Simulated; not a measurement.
## CaGaSiH: reading a single point

```
CELL_PARAMETERS angstrom
2.07626 3.59620 0.00000
-2.07627 3.59620 0.00000
0.00000 0.00000 4.80139
ATOMIC_POSITIONS crystal
Ga 0.66670 0.66660 0.56520
H 0.66670 0.66660 0.92930
Si 0.33330 0.33340 0.42430
Ca 0.00000 0.00000 0.00000
```

Method: PBE, no spin polarisation; PAW, plane waves to 420 eV, 9×9×7 Γ-centred mesh, fermi-dirac occupations (width 0.1 eV), atoms fixed.

Task: Is it stable against the elements?

Result: -0.37 eV an atom against the elements' usual phases (free molecules for gases, crystals otherwise, with no correction for O₂ or N₂), so it is bound against them; other compounds may still compete. Relaxing would lower it.

Task: Which atom feels the largest force, and which way?

Result: The largest is on Si3: 0.31 eV/Å, components (0.00, 0.00, 0.31). It makes 74° with the line to a nearest neighbour, Ga1 at 2.49 Å.

Task: What do density and ELF say about some of the short contacts?

Result: Ga–H at 1.75 Å: least valence density 0.53 e/Å³ and ELF 0.51 there. Ca–H at 2.42 Å: least valence density 0.13 e/Å³ and ELF 0.07 there, a closed-shell (ionic or weak) contact. Both are smooth PAW fields, read partly inside the augmentation spheres.

Task: Metal or insulator? Give the gap.

Result: The gap is 0.39 eV, indirect (the least direct gap found is 1.30 eV).

Origin: a known structure type with other elements, at an estimated volume, so it need not be a known compound. Caveats: the mesh misses a band edge that the path finds.

The run behind this (4 atoms in its input) took 50 s on one thread (processor not recorded). The program was a development build.
